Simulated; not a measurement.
## A sheet of GaAs under strain

A free-standing layer, 2 atoms in a cell of 4.024 × 4.024 Å at 120° (honeycomb type), 0.59 Å between its outer nuclei, built from a prototype, its stability not tested in these runs. The program: PBE+D3(BJ), PAW, 420 eV, 9×9×1 mesh. It is strained by x per cent equally along both axes, atoms relaxed; y is the tensile stress along x per length. The small cell can't ripple, as a free sheet would under compression.

```tsv
x (%)	y (N/m)
-4.0	-3.13
-2.0	-1.46
0.0	0.00
2.0	?
4.0	2.26
7.0	3.19
```

Task: Fit y = c1 x + c2 x² to the other rows, give the stiffness, and predict the missing row.

Result: Least squares on the rows shown. y = 0.6681 x − 0.02980 x². The stiffness C11 + C12 is 100 c1 = 67 N/m, and the parabola would peak at x = 11 %, far outside the rows, so that is no strength. At x = 2.0 the fit asked for gives 1.22 N/m. The run gave 1.25 N/m, so the fit is 0.03 N/m too low, within the rms miss on the fitted rows (0.04 N/m).

Where the gap has closed, the smearing of 0.02 eV or less is narrow for a metal on this mesh.

Wall time of the runs with 2 atoms in the input, where recorded: PBE+D3(BJ) relaxation (5 runs), 20 to 24 s each on one thread (processor not recorded); PBE+D3(BJ) cell relaxation, 72 s on one thread of AMD EPYC 7R43 (Zen 3). The times give a sense of scale, and aren't a controlled comparison. Some hosts were shared, and the program was a development build.
